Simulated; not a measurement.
**FeCo: zone-centre modes**

Computed with DFT PBE, scalar-relativistic, plane waves, PAW. Cutoff 420 eV, 24×24×14 k-points (Γ-centred), Gaussian smearing of 0.20 eV. Collinear spin, site moments -2.6, -1.9 μB. Phonons by linear response, acoustic sum rule imposed.

Relaxed structure:
```
CELL_PARAMETERS angstrom
1.41418 -2.02132 0.00000
1.41418 2.02132 0.00000
0.00000 0.00000 4.00365
ATOMIC_POSITIONS crystal
Fe 0.50000 0.50000 0.00000
Co 0.00000 0.00000 0.50000
```

The structure comes from a generated guess, relaxed at this level; another structure or a mixture of phases may lie lower. In a metal, frequencies depend on the k mesh and the smearing, soft modes most.

(1) Is this structure stable against zone-centre distortions?

(2) List the optical modes at Γ (i marks imaginary ones).

Results:

(1) Yes, at Γ: no optical mode is imaginary. Strains and other wave vectors aren't tested by this run.

(2)
| frequency (cm⁻¹) | degeneracy |
| --- | --- |
| 156 | 1 |
| 190 | 1 |
| 297 | 1 |

Cost: the PBE phonon run behind this took 14 min on one thread of Intel Xeon 6975P-C (Granite Rapids), with a peak memory of 2.2 GiB. The host was shared, so the time is rough. The program was a development build.
